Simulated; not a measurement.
**Stability checks on a candidate for YSc3O6**

The cell was found from a structure generator's guess, not taken from experiment.

Method: DFT PBE, scalar-relativistic, plane waves, PAW. Plane waves to 420 eV, a 6×6×6 mesh through Γ for the 10-atom cell and 0.02 eV Gaussian smearing; no spin polarisation.

```xyz
10
Lattice="2.7364 1.5799 4.8251 -2.7364 1.5799 4.8251 0.0000 -3.1598 4.8251" Properties=species:S:1:pos:R:3 pbc="T T T"
Y     0.0000    0.0000    5.2664
Sc    0.0000    0.0000    9.3082
Sc    0.0000    0.0000   12.3750
Sc    0.0000    0.0000    2.1260
O     0.9129    1.8650    6.0305
O    -1.0627    1.5447    8.4032
O     1.8691    0.1480    8.4032
O    -2.0715   -0.1419    6.0305
O     1.1587   -1.7230    6.0305
O    -0.8064   -1.6927    8.4032
```

Formation energies are uncorrected and refer to the elements' standard structures at the same level (O₂ as a molecule).

Question: These tests were run: energy against the elements; phonons on a 2×2×2 q mesh; elastic tensor. What do they show?

Answer:

```csv
test,result
energy against the elements,−3.504 eV/atom
phonons on a 2×2×2 q mesh,no imaginary mode on the mesh
elastic tensor,least eigenvalue 62 GPa
```

It fails none of these tests. Other phases of the system weren't compared here, so this isn't yet thermodynamic stability.

The run for the phonons used a 6×6×6 k mesh. The run for the elastic tensor used a 6×6×6 k mesh.

Wall time of the runs, where recorded: PBE single point (10 atoms), 3.7 s; PBE cell relaxation (2 runs, 10 atoms), 7.4 to 34 s each; PBE elastic-constant run (10 atoms), 7.2 min; PBE phonon run, 21 min. They ran on 4 threads of Intel Xeon 6975P-C (Granite Rapids). Each time covers all that its run computed. The hosts were shared with other jobs. The program was a development build.
